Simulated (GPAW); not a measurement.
A run of GPAW 26.7.0 is set up as follows.

The input run.py:

```python
import numpy as np
from ase.io import read
from gpaw import PW
from gpaw.dft import DFT
from gpaw.hubbard import aoom

atoms = read('CrN.xyz')
atoms.set_initial_magnetic_moments([3.0, -3.0, 0.0, 0.0])

dft = DFT(atoms,
          mode=PW(600),
          xc='LDA',
          kpts={'size': (7, 7, 7), 'gamma': True},
          occupations={'name': 'methfessel-paxton', 'order': 0, 'width': 0.05},
          setups={'Cr': ':d,5.0'},
          nbands=28,
          convergence={'density': 0.0001, 'energy': 1e-05},
          maxiter=120,
          txt='gpaw.txt')
print(f'Energy: {dft.calculate_energy():.6f} eV')
print('Forces (eV/A):')
print(dft.calculate_forces().round(4))
print('Stress (eV/A^3):', dft.calculate_stress().round(6))
print('Moments:', dft.magmoms()[1][:, 2].round(3))
dft.write_converged()
dft.write_gpw_file('gs.gpw')
for a, l in {0: 2, 1: 2}.items():
    setup = dft.setups[a]
    for s, D_ii in enumerate(dft.density.D_asii[a]):
        n_mm = aoom(D_ii, l, setup.l_j, setup.n_j, setup.N0_q)[0]
        print(f'atom {a} spin {s} trace {n_mm.trace():.4f} eigenvalues', *np.linalg.eigvalsh(n_mm).round(3))
        np.savetxt(f'occupation-{a}-{s}.dat', n_mm, fmt='%8.4f')
```

File CrN.xyz:

```xyz
4
Lattice="5.7924949334 0.0000000000 0.0000000000 -1.4481237334 2.5082238818 0.0000000000 0.0000000000 0.0000000000 2.8265940400" Properties=species:S:1:pos:R:3 pbc="T T T"
Cr     0.0000000000      0.0000000000      0.0000000000
Cr     2.8962474667      0.0000000000      0.0000000000
N      1.4481237338      0.8360746272      1.4132970200
N      4.3443711999      0.8360746272      1.4132970200
```

Potentials or basis: the program's PAW data sets (release 1.2.1) made for this functional, pw.

Command:

```sh
$ OMP_NUM_THREADS=1 python run.py
```

Question: Predict the largest force.

Answer: 0.102 eV/Å.

Question: Predict the band gap on the k mesh.

Answer: None (metal or under the smearing width).

Question: Predict the site moments.

Answer: Cr +3.07, -3.07; N +0.09, -0.09 μB.

Stress tensor (GPa, compression positive):
```
-19.66  -0.40   0.00
 -0.40 -19.21   0.00
  0.00   0.00 -42.08
```

Caveat: the cutoff is short for stress and forces, so pressures can be off by a GPa or more. The state reached can hang on the start; a lower one may exist.

The GPAW run behind this (4 atoms in its input) took 7.8 min (wall time) on one thread of Intel Xeon at 2.5 GHz (Skylake/Cascade Lake). The host was shared with other jobs.
